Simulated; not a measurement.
How far is this AlGa3N4 from the hull?

These are results of DFT PBE, scalar-relativistic, plane waves, PAW, not measurements. Settings: cutoff 420 eV, Γ-centred meshes spaced at most about 0.3 Å⁻¹ (2π included), Gaussian smearing. No spin polarisation.

Energies over the elements count from the elements' standard structures at the same level (N₂ as a molecule), with no fitted energy shifts.

These are static total energies at zero pressure.

The competitors are the elements and 8 reference phases of this chemical system (from databases or known types: Al2GaN3, Al3Ga, Al3GaN4, AlGa3, AlGa3N4, AlGaN2, AlN, GaN), relaxed at the same level; other known phases may be missing.

The candidate was reached from: Al and Ga ordered on zinc blende sites.

```xyz
8
Lattice="3.1929 0.0000 0.0000 0.0000 3.1929 0.0000 0.0000 0.0000 9.0067" Properties=species:S:1:pos:R:3 pbc="T T T"
Al    1.5965    1.5965    0.0000
Ga    0.0000    0.0000    6.7960
Ga    0.0000    0.0000    2.2107
Ga    1.5965    1.5965    4.5033
N     1.5965    0.0000    7.9530
N     0.0000    1.5965    1.0536
N     1.5965    0.0000    3.3583
N     0.0000    1.5965    5.6484
```

The lowest competing mixture at this composition:

```json
{"phase": "AlN", "space group": "P6_3mc (No. 186)", "source": "COD", "share of atoms": "0.2500", "ΔE_f (eV/atom)": "-1.368"}
{"phase": "GaN", "space group": "P6_3mc (No. 186)", "source": "Materials Project", "share of atoms": "0.7500", "ΔE_f (eV/atom)": "-0.443"}
```

Question: What are the hull's energy here, the candidate's formation energy and its margin?

Answer: The hull lies at -0.674 eV/atom, the weighted sum of the last column. The candidate has -0.663 eV/atom, which is 11 meV/atom above it (12 meV/atom from unrounded values). The candidate matches no cell in the subsets of the Crystallography Open Database and the Materials Project at hand. That margin is within the range where metastable phases are often made. Checks: no imaginary mode on a 2×2×1 q mesh.
